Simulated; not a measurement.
# What DFT gives for ZrTiS₄

```xyz
6
Lattice="5.8888 0.0201 -0.1578 0.0121 3.5513 -0.0411 -0.1604 -0.0695 6.0307" Properties=species:S:1:pos:R:3 pbc="T T T"
S     1.3685    3.4698    1.9573
S     4.2979    3.4551    3.8946
Ti   -0.1234   -0.0629    5.9673
S     1.3238    1.7867    4.9558
S     4.4522    1.7492    0.8078
Zr    5.6902    1.7557    2.8531
```

Single point with r2SCAN, collinear spin. Cutoff 500 eV, PAW datasets, 3×5×3 (shifted by 0.5, 0.5, 0 steps) k mesh, methfessel-paxton filling (width 0.0182 eV).

The state carries no moments; the state need not be the lowest.

(1) What do density and ELF say about some of the short contacts?

(2) Metal or insulator? Give the gap.

(3) Where is the largest force?

(4) Is it stable against the elements?

(5) Is the cell too large or too small?

Origin: a cell with some sites substituted, so it need not be a known compound. Caveats: the input typed no starting moments; an odd or shifted mesh can miss the band edges, so this level's true gap may be smaller; atoms or cell far from equilibrium.

Answers

(1) S–Ti at 2.39 Å: least valence density 0.50 e/Å³ and ELF 0.39 there. S–Zr at 2.39 Å: least valence density 0.61 e/Å³ and ELF 0.42 there. Both are smooth PAW fields, read partly inside the augmentation spheres.

(2) The gap on the k mesh is 1.01 eV; the mesh may miss the band edges, so the true gap of this level can be smaller.

(3) The largest is on S5: 1.78 eV/Å, components (-0.28, 0.12, -1.75). It makes 157° with the line to a nearest neighbour, Zr6 at 2.39 Å, pointing away from it.

(4) -1.56 eV an atom against the elements' usual phases (free molecules for gases, crystals otherwise, with no correction for O₂ or N₂), so it is bound against them; other compounds may still compete. Relaxing would lower it.

(5) The pressure is 2.9 GPa (compression positive), so with the atoms held at these fractions the cell would first expand; the forces are large, so a full relaxation may end otherwise. The principal stresses -2.9, 2.7, 9.0 GPa differ, so its shape would change too.

Time and hardware: the run behind this (6 atoms in its input) needed 11 s (wall time) on one thread (processor not recorded). The program was a development build.
